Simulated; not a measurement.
This input for GdSi in the FeB-type structure was spoiled on purpose:

```yaml
crystal:
  lattice:
    - [7.9878796117, 0.0, 0.0]
    - [0.0, 3.8790164706, 0.0]
    - [0.0, 0.0, 5.7615192983]
  atoms:
    - { symbol: Gd, position: [0.8206781681, 0.25, 0.1148026172], spin: 7.0 }
    - { symbol: Gd, position: [0.3206781681, 0.25, 0.3851973828], spin: 7.0 }
    - { symbol: Gd, position: [0.1793218319, 0.75, 0.8851973828], spin: 7.0 }
    - { symbol: Gd, position: [0.6793218319, 0.75, 0.6148026172], spin: 7.0 }
    - { symbol: Si, position: [-0.0358548676, 0.25, 0.6254361174] }
    - { symbol: Si, position: [0.4641451324, 0.25, 0.8745638826] }
    - { symbol: Si, position: [1.0358548676, 0.75, 0.3745638826] }
    - { symbol: Si, position: [0.5358548676, 0.75, 0.1254361174] }
basis:
  ecutwfc: 420
  ecutrho_ratio: 4
kpoints:
  mp_grid: { grid: [1, 1, 1] }
hamiltonian:
  xc: pbe
scf:
  occupations: { method: gaussian, width: 0.05 }
  max_iter: 75
output:
  forces: true
  stress: true
magnetization:
  spin_polarized: true
```

Launched as:
```sh
dft run input.yaml --threads 4 --pin off --max-ram 8192MiB --backend cpu --events-out ev --progress --plain --runs-dir out
```

What is wrong with it?

One k-point for a small cell. Against the sound input: kpoints.mp_grid.grid: [4, 8, 6] → [1, 1, 1] (the cap on iterations is only a precaution).

What the program printed:

SCF trace (energy estimate counted from the last row):
```tsv
iteration	ΔE (eV)	density residual (eV)	M (μB)
1	-0.042	4.11e0	27.038
2	-0.032	2.34e0	27.360
3	-0.032	4.03e-1	28.000
4	0.013	2.23e-2	28.000
5	1.4e-03	3.73e-3	28.000
6	4.3e-05	6.10e-4	28.000
7	1.1e-05	3.09e-5	28.000
8	1.0e-06	1.68e-6	28.000
9	1.0e-06	2.07e-7	28.000
10	0.000	1.62e-8	28.000
11	0.000	1.74e-8	28.000
```

```
SCF 1 converged in 11 iterations: F = -39872.546957 eV  dr2 = 1.74e-8
SCF converged after 11 iterations
Magnetization: 28.0000 μB (58.0000 up, 30.0000 down)
Absolute magnetization: 29.2858 μB (∫|ρ↑−ρ↓|, with the PAW one-centre terms)
Per-site moments (μB) at R_I (Å): [(6.90997, 1.23348), (6.90997, 1.23348), (6.90997, 1.23348), (6.90997, 1.23348), (-0.07343, 1.02538), (-0.07343, 1.02538), (-0.07343, 1.02538), (-0.07343, 1.02538)]
Free energy (F): -39872.546957 eV
E sigma→0 (E₀):  -39872.546957 eV
Entropy (-TS):    0.000000 eV ( 0.000 meV/atom)
Fermi energy:    12.985840 eV
--- Forces (eV/Å), atoms counted from 1 ---
  atom   1  Gd    -2.94576402     0.00000000     0.61862887
  atom   2  Gd    -2.94576402     0.00000000    -0.61862887
  atom   3  Gd     2.94576402     0.00000000    -0.61862887
  atom   4  Gd     2.94576402     0.00000000     0.61862887
  atom   5  Si     0.52168601     0.00000000    -1.76826800
  atom   6  Si     0.52168601     0.00000000     1.76826800
  atom   7  Si    -0.52168601     0.00000000     1.76826800
  atom   8  Si    -0.52168601     0.00000000    -1.76826800
--- Stress (GPa, compression-positive) ---
        2.705743       0.000000       0.000000
        0.000000      20.199649       0.000000
        0.000000       0.000000      -7.604840
  P = ⅓ Tr σ = 5.1002 GPa (51.002 kbar)
```

The run converged all the same; its pressure of 5 GPa shows the fault against the sound run's. Its energy lies 756 meV/atom from the sound one. Cost: 1.6 s on 4 threads of Arm Neoverse V1, with other jobs on the host, peak memory 0.4 GiB. The run before the change (PBE, 420 eV, 4×8×6 mesh) gave:

```tsv
run	P (GPa)	gap on the mesh (eV)	cell moment (μB)	largest force component (eV/Å)
sound	0.0	metal	29.08	0.000
spoiled	5.1	0.33	28.00	2.946
```

The two runs also differ in their start: the sound one had the moments 7.76, 7.76, 7.76, 7.76, 0.00, 0.00, 0.00, 0.00 μB typed, and went on from the state of an earlier run.

The start was a prototype's sites filled with these elements; the Crystallography Open Database holds the compound in this structure.

Of that run: Without a U the 4f levels of Gd lie too near the Fermi level, so their share of the states there, and what hangs on it, is overstated. The run wasn't fully tested for a lower electronic state.
